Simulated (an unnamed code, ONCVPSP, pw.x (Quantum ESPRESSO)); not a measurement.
## From atom to crystal: ONCV potential for N

```
Element                 : N
Generator               : ONCVPSP 4.0.1
Type                    : optimised norm-conserving Vanderbilt (ONCV)
Functional              : PBE
Relativity              : scalar-relativistic
Frozen core             : [He]
Valence charge          : 5
Reference configuration : 2s2 2p3
Partial waves           : 2s: rc 0.80 bohr, ncon 4, nbas 8, qcut 11.5 1/bohr, local; 2p: rc 2.05 bohr, ncon 4, nbas 8, qcut 7.3 1/bohr, 2 projectors, debl 1.2 Ha; d scattering state at 0.43 Ha: rc 1.75 bohr, ncon 4, nbas 8, qcut 6.1 1/bohr, 2 projectors, debl 0.9 Ha
Local potential         : the s channel
Core correction         : Teter function, fcfact 3, rcfact 1.2
```

Atomic tests: cutoffs needed: 30 Ha and 39 Ha (the cutoffs (Ha) at which the residual kinetic energy of the hardest occupied pseudo-wave falls to 1 and 0.1 mHa per electron); ghost test: no bound ghost flagged; no localised positive-energy state flagged; configuration tests: 1 of 4 tests not solved or not reliable.

Crystal test: bcc N in pw.x 7.5, no spin, 18³ k-points, Fermi–Dirac smearing 0.01 Ry, cutoffs 90/360 Ry. The reference is all-electron LAPW (unnamed code) with the same functional, mesh and smearing; V0 and B0 come from Birch–Murnaghan fits to the pressures at five volumes. Errors are pseudo minus all-electron; Δ is the rms difference of the E(V) curves that follow from these fits, minima aligned, over ±6 % about the mean V0. Mesh and smearing are coarse, so the numbers serve the comparison and aren't converged zero-temperature values; the lattice is a test structure that the element need not adopt. Spin polarisation is left out.

All-electron: a0 = 2.438 Å (V0 = 7.24 Å³/atom), B0 = 184.8 GPa.

**Question.** How far does the potential miss the all-electron equation of state?

**Answer.** mean pressure error (GPa): -0.14; a0 (Å): 2.437; a0 error (%): -0.02; B0 error (%): -1.1; Δ (meV/atom): 0.2. Atomic configuration tests: 1 of 4 tests not solved or not reliable.

```tsv
V (Å³/atom)	P all-electron (GPa)	P pseudo (GPa)
6.885	10.40	10.11
7.066	4.82	4.63
7.247	-0.09	-0.22
7.428	-4.43	-4.49
7.609	-8.24	-8.26
```

**Question.** At the middle volume, how do free energy and pressure move when the wave cutoff is lowered (ecutrho kept at four times it)?

**Answer.**

```json
{"cutoff (Ry)": "40", "shift of F (meV/atom)": "+650.4", "shift of P (GPa)": "-40.27"}
{"cutoff (Ry)": "54", "shift of F (meV/atom)": "+132.8", "shift of P (GPa)": "-13.37"}
{"cutoff (Ry)": "72", "shift of F (meV/atom)": "+8.1", "shift of P (GPa)": "-1.65"}
```

Input at the middle volume:

```
&control
  calculation='scf', prefix='x', pseudo_dir='./', outdir='./tmp', tstress=.true., disk_io='low'
/
&system
  ibrav=0, nat=1, ntyp=1, ecutwfc=90, ecutrho=360, nbnd=9,
  occupations='smearing', smearing='fd', degauss=0.01
/
&electrons
  conv_thr=1e-09, mixing_beta=0.4, electron_maxstep=70
/
ATOMIC_SPECIES
N 1.0 N.UPF
CELL_PARAMETERS angstrom
  -1.21908154 1.21908154 1.21908154
  1.21908154 -1.21908154 1.21908154
  1.21908154 1.21908154 -1.21908154
ATOMIC_POSITIONS crystal
N 0.0000 0.0000 0.0000
K_POINTS automatic
18 18 18 0 0 0
```

```bash
pw.x < N.scf.in > N.scf.out
```

Lines of the output:

```
Message from routine setup:
     using ibrav=0 with symmetry is DISCOURAGED, use correct ibrav instead
     lattice parameter (alat)  =       3.9902  a.u.
     unit-cell volume          =      48.9052 (a.u.)^3
     number of electrons       =         5.00
     number of Kohn-Sham states=            9
     kinetic-energy cutoff     =      90.0000  Ry
     charge density cutoff     =     360.0000  Ry
     scf convergence threshold =      1.0E-09
     Exchange-correlation= PBE
     number of k points=   195  Fermi-Dirac smearing, width (Ry)=  0.0100
     iteration #  1     ecut=    90.00 Ry     beta= 0.40
     total energy              =     -19.61777272 Ry
     estimated scf accuracy    <       0.00045256 Ry
     iteration #  2     ecut=    90.00 Ry     beta= 0.40
     total energy              =     -19.61785115 Ry
     estimated scf accuracy    <       0.00013732 Ry
     iteration #  3     ecut=    90.00 Ry     beta= 0.40
     total energy              =     -19.61786696 Ry
     estimated scf accuracy    <       0.00000566 Ry
     iteration #  4     ecut=    90.00 Ry     beta= 0.40
     total energy              =     -19.61786746 Ry
     estimated scf accuracy    <          3.5E-09 Ry
     iteration #  5     ecut=    90.00 Ry     beta= 0.40
     the Fermi energy is     8.9631 ev
!    total energy              =     -19.61786747 Ry
     estimated scf accuracy    <          1.0E-09 Ry
     smearing contrib. (-TS)   =      -0.00254769 Ry
     The total energy is F=E-TS. E is the sum of the following terms:
     one-electron contribution =       3.57179695 Ry
     hartree contribution      =       1.51712185 Ry
     xc contribution           =      -4.95782147 Ry
     ewald contribution        =     -19.74641711 Ry
     convergence has been achieved in   5 iterations
          total   stress  (Ry/bohr**3)                   (kbar)     P=       -2.19
```

The run at the middle volume (195 k-points, 5 iterations) took about 14 s on one core of a shared host (Intel(R) Xeon(R) Platinum 8259CL CPU @ 2.50GHz, 96 threads, 377 GiB, load 66).
